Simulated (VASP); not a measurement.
# LaBi2ClO4 with LDA: from relaxation to properties, part 3 of 5

Wanted: the relaxed cell of LaBi2ClO4 and its properties. The start is a computed cell from the Materials Project.

VASP 6.6.1, plane waves and PAW; the level of theory is named at each step.

So far, gap on the k-mesh (eV): step 2 (relaxing cell and atoms (LDA)) 1.13; step 3 (second relaxation) 1.13. The relaxed cell has a = 3.900, c = 8.865 Å (conventional setting).

### Step 5. Bands along the symmetry lines (LDA)

Level of this step: LDA; plane waves and PAW (La, Bi_d, Cl, O) (VASP).

Levels along the symmetry lines show where the bands peak and cross; KPOINTS_OPT computes them in the converged potential.

INCAR reads:

```
SYSTEM = LaBi2ClO4
PREC = Accurate
ENCUT = 520
EDIFF = 1E-06
NELM = 100
ISMEAR = 0
SIGMA = 0.05
LREAL = .FALSE.
ALGO = Normal
GGA = CA
NBANDS = 56
LASPH = .TRUE.
LORBIT = 11
LWAVE = .FALSE.
LCHARG = .FALSE.
KPAR = 4
```

POSCAR reads:

```
LaBi2ClO4
1.0
    3.8999893942      0.0000000000      0.0000000000
    0.0000000000      3.8999893942      0.0000000000
    0.0000000000      0.0000000000      8.8648905184
La Bi Cl O
1 2 1 4
Direct
    0.0000000000      0.0000000000      0.0000000000
    0.5000000000      0.5000000000      0.2896771755
    0.5000000000      0.5000000000      0.7103228245
    0.0000000000      0.0000000000      0.5000000000
    0.0000000000      0.5000000000      0.1683454961
    0.0000000000      0.5000000000      0.8316545039
    0.5000000000      0.0000000000      0.1683454961
    0.5000000000      0.0000000000      0.8316545039
```

KPOINTS reads:

```
Automatic mesh
0
Gamma
6 6 3
0 0 0
```

KPOINTS_OPT reads:

```
Line mode
12
Line-mode
Reciprocal
  0.00000000   0.00000000   0.00000000 GAMMA
  0.00000000   0.50000000   0.00000000 X

  0.00000000   0.50000000   0.00000000 X
  0.50000000   0.50000000   0.00000000 M

  0.50000000   0.50000000   0.00000000 M
  0.00000000   0.00000000   0.00000000 GAMMA

  0.00000000   0.00000000   0.00000000 GAMMA
  0.00000000   0.00000000   0.50000000 Z

  0.00000000   0.00000000   0.50000000 Z
  0.00000000   0.50000000   0.50000000 R

  0.00000000   0.50000000   0.50000000 R
  0.50000000   0.50000000   0.50000000 A

  0.50000000   0.50000000   0.50000000 A
  0.00000000   0.00000000   0.50000000 Z

  0.00000000   0.50000000   0.00000000 X
  0.00000000   0.50000000   0.50000000 R

  0.50000000   0.50000000   0.00000000 M
  0.50000000   0.50000000   0.50000000 A
```

Potentials, in the order of the species: La, Bi_d, Cl and O (LDA family, release 64).

Command:

```console
> mpirun -np 4 vasp_std
```

What it wrote:

```text
[... set-up lines as in an earlier step ...]
 entering main loop
       N       E                     dE             d eps       ncg     rms          rms(c)
DAV:   1     0.873621036399E+03    0.87362E+03   -0.32019E+04  2712   0.185E+03
DAV:   2     0.114599353442E+03   -0.75902E+03   -0.67210E+03  2352   0.478E+02
DAV:   3    -0.521677456061E+02   -0.16677E+03   -0.15613E+03  2568   0.205E+02
DAV:   4    -0.658184493637E+02   -0.13651E+02   -0.13403E+02  3096   0.617E+01
DAV:   5    -0.665798694959E+02   -0.76142E+00   -0.75938E+00  3792   0.137E+01    0.171E+01
DAV:   6    -0.569124235265E+02    0.96674E+01   -0.26587E+01  3568   0.480E+01    0.695E+00
DAV:   7    -0.565755893414E+02    0.33683E+00   -0.57299E+00  3128   0.143E+01    0.411E+00
DAV:   8    -0.563648388417E+02    0.21075E+00   -0.91667E-01  3592   0.469E+00    0.141E+00
DAV:   9    -0.563280587461E+02    0.36780E-01   -0.12612E-01  3480   0.216E+00    0.521E-01
DAV:  10    -0.563274456371E+02    0.61311E-03   -0.37643E-02  3064   0.118E+00    0.211E-01
DAV:  11    -0.563274169127E+02    0.28724E-04   -0.37426E-03  3576   0.384E-01    0.101E-01
DAV:  12    -0.563274517489E+02   -0.34836E-04   -0.65738E-04  3384   0.137E-01    0.295E-02
DAV:  13    -0.563274606041E+02   -0.88552E-05   -0.75180E-05  3656   0.482E-02    0.167E-02
DAV:  14    -0.563274580521E+02    0.25521E-05   -0.15268E-05  2920   0.209E-02    0.575E-03
DAV:  15    -0.563274581085E+02   -0.56387E-07   -0.33739E-06  2680   0.102E-02
   1 F= -.56327458E+02 E0= -.56327458E+02  d E =-.934378E-12
 Start KPOINTS_OPT (optional k-point list driver)
k-point batch [1-20\108]
       N       E                     dE             ncg
DAV:   1     0.994209285501E+04   -0.17192E+05     2672
DAV:   2    -0.502337464622E+04   -0.14965E+05     2280
DAV:   3    -0.837753592350E+04   -0.33542E+04     2648
DAV:   4    -0.864086848271E+04   -0.26333E+03     3152
DAV:   5    -0.865624987841E+04   -0.15381E+02     3896
DAV:   6    -0.865668486347E+04   -0.43499E+00     3280
DAV:   7    -0.865671484539E+04   -0.29982E-01     4160
DAV:   8    -0.865671579791E+04   -0.95252E-03     3424
DAV:   9    -0.865671585773E+04   -0.59828E-04     3920
DAV:  10    -0.865671585975E+04   -0.20181E-05     2008
DAV:  11    -0.865671586002E+04   -0.26565E-06     1608
[...]
k-point batch [101-108\108]
       N       E                     dE             ncg
DAV:   1     0.293504044327E+05   -0.16896E+05     1096
DAV:   2     0.234851794693E+05   -0.58652E+04      936
DAV:   3     0.222230483655E+05   -0.12621E+04     1064
DAV:   4     0.221303841578E+05   -0.92664E+02     1256
DAV:   5     0.221248975731E+05   -0.54866E+01     1536
DAV:   6     0.221247222955E+05   -0.17528E+00     1344
DAV:   7     0.221247094525E+05   -0.12843E-01     1600
DAV:   8     0.221247089055E+05   -0.54697E-03     1360
DAV:   9     0.221247088769E+05   -0.28665E-04     1600
DAV:  10     0.221247088758E+05   -0.10299E-05      864
DAV:  11     0.221247088757E+05   -0.10193E-06      640
```

It took 6.6 min on 4 MPI ranks of AMD EPYC 7R43, shared host; peak memory 1.4 GiB; 26 min of CPU time.

From OUTCAR (step 5):

```text
   k-points           NKPTS =     20   k-points in BZ     NKDIM =     20   number of bands    NBANDS=     56

   NELECT =      72.0000    total number of electrons

 E-fermi :   5.5955

 k-point     1 :       0.0000    0.0000    0.0000
  band No.  band energies     occupation
    ...
     32       4.2913      2.00000
     33       4.3164      2.00000
     34       4.9611      2.00000
     35       4.9611      2.00000
     36       5.0224      2.00000
     37       6.4995      0.00000
     38       9.4438      0.00000
     39      10.9931      0.00000
     40      10.9931      0.00000
     41      11.0078      0.00000
    ...

  Total        0.0068184      0.0068184      0.0086555      0.0000000     -0.0000000      0.0000000
  in kB        0.0810197      0.0810197      0.1028499      0.0000000     -0.0000000      0.0000000
  external PRESSURE =       0.0882965 kB  Pullay stress =       0.0000000 kB

 POSITION                                       TOTAL-FORCE (eV/Angst)
 -----------------------------------------------------------------------------------
      0.00000      0.00000      0.00000        -0.000000      0.000000      0.000000
      1.94999      1.94999      2.56796        -0.000000     -0.000000      0.001287
      1.94999      1.94999      6.29693         0.000000     -0.000000     -0.001287
      0.00000      0.00000      4.43245        -0.000000      0.000000      0.000000
      0.00000      1.94999      1.49236        -0.000000      0.000000      0.001785
      0.00000      1.94999      7.37253        -0.000000      0.000000     -0.001785
      1.94999      0.00000      1.49236        -0.000000      0.000000      0.001785
      1.94999      0.00000      7.37253        -0.000000      0.000000     -0.001785
 -----------------------------------------------------------------------------------
    total drift:                                0.000000      0.000000      0.000000

  FREE ENERGIE OF THE ION-ELECTRON SYSTEM (eV)
  ---------------------------------------------------
  free  energy   TOTEN  =       -56.3274581085 eV

  energy  without entropy=      -56.3274581085  energy(sigma->0) =      -56.32745811

[... 8 parts as in an earlier step ...]

[... 8 further parts left out ...]
```

Spin-orbit coupling is off here; with elements this heavy it splits and shifts levels by tenths of an eV or more.

Numbers from this step:

- SCF cycles: 15
- bands: 56
- Fermi energy: 5.596 eV
- pressure: 0.008830 GPa
- least gap on mesh and path: 1.108 eV
- least direct gap on mesh and path: 1.477 eV
- valence top at k: 0, 0.5, 0.5

Electronic bands along the path, in eV, zero at the valence-band top; v1 is the highest filled band, c1 the lowest empty one:

```csv
point,v4,v3,v2,v1,c1,c2,c3,c4
Γ,-1.08,-0.43,-0.43,-0.37,1.11,4.05,5.60,5.60
0.45 of the way,-0.86,-0.64,-0.61,-0.13,2.64,4.21,4.53,5.49
X,-0.80,-0.54,-0.21,-0.20,3.30,4.48,5.05,5.36
0.55 of the way,-1.04,-0.88,-0.58,-0.38,4.24,4.48,4.56,4.85
M,-0.72,-0.63,-0.44,-0.24,3.74,4.22,4.22,5.35
0.55 of the way,-0.71,-0.70,-0.28,-0.27,2.95,4.40,4.77,5.25
Γ,-1.08,-0.43,-0.43,-0.37,1.11,4.05,5.60,5.60
0.55 of the way,-1.08,-0.54,-0.44,-0.44,1.33,3.73,5.55,5.55
Z,-1.09,-0.67,-0.45,-0.45,1.51,3.49,5.54,5.54
0.55 of the way,-0.76,-0.70,-0.60,-0.25,3.51,3.57,4.63,5.54
R,-0.86,-0.56,-0.38,0.00,3.85,4.83,4.89,5.06
0.45 of the way,-1.00,-0.82,-0.66,-0.40,4.31,4.42,4.54,4.63
A,-0.72,-0.63,-0.44,-0.24,4.29,4.29,4.61,5.02
0.45 of the way,-1.04,-0.63,-0.63,-0.25,3.65,3.94,4.70,4.89
Z,-1.09,-0.67,-0.45,-0.45,1.51,3.49,5.54,5.54
jump to X,-0.80,-0.54,-0.21,-0.20,3.30,4.48,5.05,5.36
0.45 of the way,-0.82,-0.55,-0.33,-0.07,3.50,4.57,5.15,5.21
R,-0.86,-0.56,-0.38,0.00,3.85,4.83,4.89,5.06
jump to M,-0.72,-0.63,-0.44,-0.24,3.74,4.22,4.22,5.35
0.45 of the way,-0.72,-0.63,-0.44,-0.24,4.02,4.25,4.25,5.36
A,-0.72,-0.63,-0.44,-0.24,4.29,4.29,4.61,5.02
```

Of the projections kept (La, Bi, Cl, O), the largest for each band there; the rest of the weight can lie on other orbitals:

```csv
point,v4,v3,v2,v1,c1,c2,c3,c4
Γ,O 0.90,O 0.89,O 0.89,O 0.80,Bi 0.81,Bi 0.82,La 0.92,La 0.92
X,O 0.79,O 0.87,O 0.72,O 0.44,Bi 0.53,O 0.41,Bi 0.66,La 0.90
M,O 0.96,O 0.96,O 0.90,O 0.90,La 0.58,Bi 0.54,Bi 0.54,La 0.54
Γ,O 0.90,O 0.89,O 0.89,O 0.80,Bi 0.81,Bi 0.82,La 0.92,La 0.92
Z,O 0.90,O 0.80,O 0.91,O 0.91,Bi 0.81,Bi 0.72,La 0.83,La 0.83
R,O 0.86,O 0.88,O 0.73,O 0.45,Bi 0.42,Bi 0.49,La 0.55,Bi 0.51
```

The path lowers the gap by 0.02 eV against the mesh alone, so a band edge lies off the mesh.

### Step 6. Density of states (LDA)

A density of states needs more k-points than a total energy; ISMEAR = -5 takes tetrahedra, and LORBIT projects the states on the PAW spheres. The mesh is finer than in the run before.

INCAR, as its differences from that of step 5:

```diff
@@ -5,3 +5,3 @@
 NELM = 100
-ISMEAR = 0
+ISMEAR = -5
 SIGMA = 0.05
@@ -16 +16,2 @@
 KPAR = 4
+NEDOS = 2001
```

POSCAR is that of step 5.

KPOINTS reads:

```
Automatic mesh
0
Gamma
9 9 4
0 0 0
```

Command:

```console
> mpirun -np 4 vasp_std
```

What it wrote:

```text
[... set-up lines as in an earlier step ...]
 entering main loop
       N       E                     dE             d eps       ncg     rms          rms(c)
DAV:   1     0.879432916445E+03    0.87943E+03   -0.32157E+04  6064   0.185E+03
DAV:   2     0.115756410313E+03   -0.76368E+03   -0.67320E+03  5344   0.478E+02
DAV:   3    -0.522992022667E+02   -0.16806E+03   -0.15855E+03  5712   0.206E+02
DAV:   4    -0.657876591615E+02   -0.13488E+02   -0.13228E+02  6896   0.614E+01
DAV:   5    -0.665817465532E+02   -0.79409E+00   -0.79201E+00  8672   0.139E+01    0.171E+01
DAV:   6    -0.569142068890E+02    0.96675E+01   -0.26666E+01  7976   0.481E+01    0.696E+00
DAV:   7    -0.565772194624E+02    0.33699E+00   -0.57314E+00  7096   0.145E+01    0.412E+00
DAV:   8    -0.563647986440E+02    0.21242E+00   -0.89141E-01  8040   0.467E+00    0.141E+00
DAV:   9    -0.563283947087E+02    0.36404E-01   -0.12238E-01  7968   0.213E+00    0.511E-01
DAV:  10    -0.563278935402E+02    0.50117E-03   -0.36638E-02  6928   0.116E+00    0.211E-01
DAV:  11    -0.563278947212E+02   -0.11810E-05   -0.37977E-03  8208   0.373E-01    0.997E-02
DAV:  12    -0.563279235911E+02   -0.28870E-04   -0.54529E-04  7704   0.128E-01    0.294E-02
DAV:  13    -0.563279312849E+02   -0.76938E-05   -0.60272E-05  8176   0.434E-02    0.156E-02
DAV:  14    -0.563279291422E+02    0.21426E-05   -0.13293E-05  6368   0.195E-02    0.529E-03
DAV:  15    -0.563279291997E+02   -0.57422E-07   -0.24991E-06  5384   0.943E-03
   1 F= -.56327929E+02 E0= -.56327929E+02  d E =0.000000E+00
```

It took 3.9 min on 4 MPI ranks; peak memory 1.6 GiB; 16 min of CPU time.

Parts of OUTCAR (step 6):

```text
   k-points           NKPTS =     45   k-points in BZ     NKDIM =     45   number of bands    NBANDS=     56

   NELECT =      72.0000    total number of electrons

 E-fermi :   5.3763

 k-point     1 :       0.0000    0.0000    0.0000
  band No.  band energies     occupation
    ...
     32       4.2911      2.00000
     33       4.3162      2.00000
     34       4.9608      2.00000
     35       4.9608      2.00000
     36       5.0223      2.00000
     37       6.4997      0.00000
     38       9.4441      0.00000
     39      10.9930      0.00000
     40      10.9930      0.00000
     41      11.0076      0.00000
    ...

  Total        0.0091777      0.0091777      0.0100616      0.0000000      0.0000000      0.0000000
  in kB        0.1090541      0.1090541      0.1195573      0.0000000      0.0000000      0.0000000
  external PRESSURE =       0.1125552 kB  Pullay stress =       0.0000000 kB

 POSITION                                       TOTAL-FORCE (eV/Angst)
 -----------------------------------------------------------------------------------
      0.00000      0.00000      0.00000        -0.000000     -0.000000      0.000000
      1.94999      1.94999      2.56796        -0.000000      0.000000      0.001973
      1.94999      1.94999      6.29693         0.000000      0.000000     -0.001973
      0.00000      0.00000      4.43245        -0.000000     -0.000000      0.000000
      0.00000      1.94999      1.49236        -0.000000     -0.000000      0.001572
      0.00000      1.94999      7.37253         0.000000     -0.000000     -0.001572
      1.94999      0.00000      1.49236        -0.000000     -0.000000      0.001572
      1.94999      0.00000      7.37253        -0.000000     -0.000000     -0.001572
 -----------------------------------------------------------------------------------
    total drift:                                0.000000      0.000000      0.000000

  FREE ENERGIE OF THE ION-ELECTRON SYSTEM (eV)
  ---------------------------------------------------
  free  energy   TOTEN  =       -56.3279291997 eV

  energy  without entropy=      -56.3279291997  energy(sigma->0) =      -56.32792920

[... 7 parts as in an earlier step ...]

[... 9 further parts left out ...]
```

This step gave:

```yaml
irreducible_k_points: 45
free_energy_toten: -56.3279 eV
fermi_energy: 5.376 eV
pressure: 0.01126 GPa
valence_top_at_k: 0.4444, 0, 0.5
gap_on_the_k_mesh: 1.125 eV
```

The density of states has structure finer than the step of the table below, so its rows give means over 0.5 eV, whole bins alone (the curve runs from -12.0 to 5.64 eV). Peaks (eV: height): total -3.57: 7.94, -1.49: 13.9, -0.68: 11.6, -0.32: 11.0; O p -1.49: 5.08, -1.13: 4.82, -0.68: 6.45, -0.32: 6.97; Cl p -3.48: 0.655, -1.49: 3.54, -0.68: 0.826; Bi p -4.20: 1.14, 4.38: 1.38, 4.65: 1.25, 5.01: 1.21; La d -1.67: 0.314, 4.11: 0.334, 4.38: 0.360, 5.01: 0.305.

States under -12.0 eV and over 5.6 eV are left out. Table of density of states by energy, zero at the valence-band top; means over each step; 7 of 8 lines; values in states/eV/cell:

```csv
energy (eV),total,O p,Cl p,Bi p,La d,Bi s,La p
-11.0,0,0,0,0,0,0,0
-10.5,0.0576,0.00713,1.8e-5,5.1e-4,1.5e-4,0.0354,3.0e-4
-10.0,0.857,0.105,8.0e-4,0.00930,0.00188,0.517,0.00601
-9.5,1.32,0.144,0.00361,0.0128,0.00262,0.775,0.0154
-9.0,2.18,0.195,0.0126,0.0163,0.00345,1.25,0.0345
-8.5,2.24,0.186,0.00993,0.0162,0.00262,1.29,0.0387
-8.0,1.16,0.0747,0.00878,0.0110,9.7e-4,0.646,0.0315
-7.5,0.178,0.00767,0.00182,0.00227,6.5e-5,0.0949,0.00961
-7.0,0,0,0,0,0,0,0
-6.5,0,0,0,0,0,0,0
-6.0,0,0,0,0,0,0,0
-5.5,0,0,0,0,0,0,0
-5.0,0,0,0,0,0,0,0
-4.5,2.49,0.755,0.207,0.395,0.0494,0.0214,0.0204
-4.0,5.25,1.88,0.322,0.749,0.132,0.0343,0.0602
-3.5,5.90,2.32,0.383,0.771,0.129,0.0366,0.0553
-3.0,3.24,1.33,0.208,0.350,0.0573,0.0426,0.0173
-2.5,3.68,1.56,0.348,0.218,0.104,0.0209,0.0378
-2.0,8.01,3.41,1.10,0.244,0.227,0.0781,0.0745
-1.5,11.8,4.22,2.94,0.243,0.236,0.179,0.135
-1.0,8.01,4.13,0.893,0.194,0.102,0.190,0.172
-0.5,9.87,5.85,0.424,0.229,0.111,0.315,0.248
0.0,1.73,0.904,0.128,0.0873,0.0113,0.134,0.0197
0.5,0,0,0,0,0,0,0
1.0,0.00128,4.9e-5,2.8e-5,4.4e-4,3.1e-6,6.7e-5,0
1.5,0.0877,0.00488,0.00224,0.0303,4.7e-4,0.00497,0
2.0,0.231,0.0192,0.00915,0.0763,0.00165,0.0127,3.8e-6
2.5,0.304,0.0319,0.0153,0.0974,0.00359,0.0145,1.8e-4
3.0,0.540,0.0596,0.0240,0.169,0.0128,0.0187,0.00105
3.5,1.62,0.162,0.0400,0.514,0.0571,0.0275,0.00442
4.0,3.08,0.341,0.0487,0.854,0.184,0.0791,0.00945
4.5,4.42,0.582,0.103,1.11,0.219,0.109,0.0139
5.0,4.08,0.392,0.146,0.998,0.244,0.0469,0.00687
```

The gap on this mesh is 1.12 eV. In the top eV of the valence band the largest shares in the PAW spheres are O p 58 %. The rest lies in smaller channels or between the spheres.

[end of part 3 of 5]

[Lines on the potential files, build, host, timing and source positions are cut from VASP's logs without a mark.]

[Logs are printed without paths, hosts, clocks, repeated set-up lines and the standing remarks that a program may print on its own settings, such as how far it seeks lower states.]

[Hosts, paths, dates, database ids (printed as entryN), source tags and the programs' standing remarks are cut or masked in the printed files.]

[A measured line is paired with the nearest computed mode of its activity, which favours agreement.]

[In band tables of VASP the shares of atoms and orbitals are scaled to a sum of 1 inside the atoms' spheres.]
